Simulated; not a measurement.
**Cs3ScCl6, a strained cell with displaced atoms**

```
CELL_PARAMETERS angstrom
0.01847 5.67077 5.66053
5.69464 0.00268 5.67631
5.68255 5.67445 0.01478
ATOMIC_POSITIONS crystal
Cs 0.22856 0.25282 0.24798
Cs 0.74945 0.73577 0.74380
Cs 0.48437 0.50854 0.52540
Cl 0.25110 0.77487 0.73863
Cl 0.77122 0.19102 0.78670
Cl 0.78148 0.23378 0.19251
Cl 0.27732 0.76789 0.22019
Cl 0.75937 0.81398 0.19077
Cl 0.22829 0.22418 0.78919
Sc 0.99733 0.98082 0.02389
```

Single point with BLYP, no spin polarisation. Cutoff 420 eV, PAW datasets, 3×3×3 (shifted by 0, 0.5, 0.5 steps) k mesh, fermi-dirac filling (width 0.0393 eV).

How is the charge shared?

Bader charges in e: Cs +0.82 to +0.89, Sc +1.93, Cl -0.78 to -0.70. In the mean Sc gives up most and Cl takes most.

What do density and ELF say about some of the short contacts?

Cl–Sc at 2.33 Å: least valence density 0.51 e/Å³ and ELF 0.28 there. Cs–Cl at 2.73 Å: least valence density 0.31 e/Å³ and ELF 0.17 there, a closed-shell (ionic or weak) contact. These are pseudo-fields; inside the PAW spheres they differ from the all-electron ones.

What is the band gap?

The gap on the k mesh is 3.53 eV; the mesh may miss the band edges, so the true gap of this level can be smaller.

What does the stress say?

The pressure is 2.2 GPa (compression positive), so with the atoms held at these fractions the cell would first expand; the forces are large, so a full relaxation may end otherwise. The principal stresses 0.8, 2.8, 3.0 GPa differ, so its shape would change too.

Origin: a strained cell with displaced atoms, so it need not be a known compound. Caveats: an odd or shifted mesh can miss the band edges, so this level's true gap may be smaller; atoms or cell far from equilibrium; forces of this functional can be a tenth off on these datasets.

The run behind this (10 atoms in its input) took 92 s of wall time on 2 threads (processor not recorded). Launch command: `dft run input.yaml --threads 2 --pin off --max-ram 2560MiB --backend cpu --events-out ev --progress --plain --runs-dir out`. The program was a development build.
